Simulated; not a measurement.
The calculation used DFT PBE, scalar-relativistic, plane waves, PAW. All cells share a 420 eV cutoff and Γ-centred k meshes spaced about 0.3 Å⁻¹ or finer (0.25 for metals, 2π included). No spin polarisation.

This relaxed HfCl₆ cell comes from a structure search over trial cells.

```
Hf Cl
1.0
    11.01437    0.00000   -0.53643
     0.00000    8.07443    0.00000
    -1.01000    0.00000    6.47944
Hf Cl
2 12
Cartesian
  -0.7575 6.9034 4.8596
  -0.2525 1.1711 1.6199
  5.2547 2.2511 1.3516
  5.2547 4.2520 1.3516
  4.7497 5.8233 4.5914
  4.7497 3.8224 4.5914
  8.8312 5.4057 3.2720
  0.6682 5.4057 5.9108
  9.6273 7.2602 -0.2833
  0.8820 7.2602 2.9866
  1.1732 2.6688 2.6710
  9.3362 2.6688 0.0323
  0.3770 0.8142 6.2263
  9.1223 0.8142 2.9565
```

Wave vectors count in units of this cell's reciprocal vectors.

**Question.** Is this structure dynamically stable?

**Answer.** No. The phonons at Γ go imaginary, to 42i cm⁻¹ at q = (0.00, 0.00, 0.00). With atoms moved at random and symmetry off, it falls by 16 meV/atom into P1 (No. 1). Conventional cell: a = 6.310 Å, b = 8.335 Å, c = 11.127 Å, α = 86.1°, β = 76.4°, γ = 89.3°. Hf on its first site is surrounded by 2 Cl at 2.32 Å, 2 Cl at 2.49–2.50 Å and 2 Cl at 2.67–2.68 Å; around Hf on its second site lie 2 Cl at 2.32–2.33 Å, 2 Cl at 2.49 Å and 2 Cl at 2.66–2.68 Å; Cl on its first site is surrounded by 1 Cl at 2.02 Å; around Cl on its second site lies 1 Cl at 2.02 Å; 10 more sites not described.

```xyz
14
Lattice="6.3105 0.0000 0.0000 0.1003 8.3343 0.0000 2.6216 0.7309 10.7889" Properties=species:S:1:pos:R:3 pbc="T T T"
Hf    4.7296    0.9959    0.0107
Hf    1.6773    6.8935    0.0864
Cl    7.0512    8.1907    5.4860
Cl    5.7460    6.6457    5.4596
Cl    2.6963    2.0810    5.8018
Cl    2.5331    3.4563    4.3472
Cl    6.4931    3.1648    9.1948
Cl    5.6097    2.5496    1.4889
Cl    3.0920    1.2444    9.4456
Cl    2.6865    0.6206    1.3817
Cl    2.5657    5.4555    1.6882
Cl    3.4319    6.0610    9.4005
Cl    5.9478    7.3680    1.4367
Cl    6.3446    7.9981    9.5052
```

Weakly bound directions are ill-defined at this level, which has no dispersion term. These runs have no spin–orbit coupling, which can matter for Hf.

Wall time of the runs, where recorded: PBE cell relaxation (2 runs, 14 atoms), 18 s to 5 min each on 1 to 4 threads; PBE phonon run, 6.3 min on 3 threads. They ran on AMD EPYC 9R45 (Zen 5). Launch command of the longest: `dft run input.yaml --threads 3 --pin off --max-ram 7680MiB --backend cpu --events-out ev --progress --plain --runs-dir out`. Each time covers all that its run computed. The hosts were shared, so the times are rough. The program was a development build.
